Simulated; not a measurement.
A relaxed cell of Ga₂Te₂O is given with its symmetry left out. The cell was found from a proposed guess, not taken from experiment.

Method: DFT PBE, scalar-relativistic, plane waves, PAW. Cutoff 420 eV, Γ-centred mesh, Gaussian smearing, no spin polarisation.

```yaml
crystal:
  lattice:
    - [5.79249, -3.63009, 0.00000]
    - [5.79249, 3.63009, 0.00000]
    - [0.00000, 0.00000, 6.86611]
  atoms:
    - { symbol: Ga, position: [0.30612, 0.97537, 0.23114] }
    - { symbol: Ga, position: [0.02463, 0.69388, 0.23114] }
    - { symbol: Ga, position: [0.97537, 0.30612, 0.73114] }
    - { symbol: Ga, position: [0.69388, 0.02463, 0.73114] }
    - { symbol: Te, position: [0.96485, 0.34921, 0.33771] }
    - { symbol: Te, position: [0.65079, 0.03515, 0.33771] }
    - { symbol: Te, position: [0.03515, 0.65079, 0.83771] }
    - { symbol: Te, position: [0.34921, 0.96485, 0.83771] }
    - { symbol: O, position: [0.24860, 0.75140, 0.30931] }
    - { symbol: O, position: [0.75140, 0.24860, 0.80931] }
```

Formation energies are uncorrected and refer to the elements' standard structures at the same level (O₂ as a molecule).

(1) What space group does it have?

(2) What is its formation energy per atom?

(3) Is it a metal?

Answers

(1) Cmc2_1 (No. 36). Conventional cell: a = 11.585 Å, b = 7.260 Å, c = 6.866 Å. Ga has 1 O at 1.82 Å and 3 Te at 2.66–2.71 Å; around Te lie 3 Ga at 2.66–2.71 Å; O has 2 Ga at 1.82 Å.

(2) −0.683 eV/atom.

(3) No, the gap on the 6×6×4 mesh is 1.51 eV.

The last run used a 6×6×4 mesh (in the run's order of axes) for its 10-atom cell and Gaussian smearing of 0.02 eV. These runs have no spin–orbit coupling, which can matter for Te. Kohn–Sham gaps at this level usually fall short of measured ones. The missing spin–orbit coupling can work the other way here. The reference form of Te is held partly by dispersion forces, which this level lacks. A structure relaxed within its symmetry needn't be a true minimum. Another cell of the same search, in P-1, lies 48 meV/atom lower, so this cell isn't the stable form at this level.

Cost: 3 of the runs behind this (PBE cell relaxation; inputs of 10 atoms) took 73 s to 4.8 min of wall time each, on one thread of Intel Xeon Platinum 8488C (Sapphire Rapids). Launch command: `dft run input.yaml --threads 1 --pin off --max-ram 2560MiB --backend cpu --events-out ev --progress --plain --runs-dir out`. The hosts were shared with other jobs. The program was a development build.
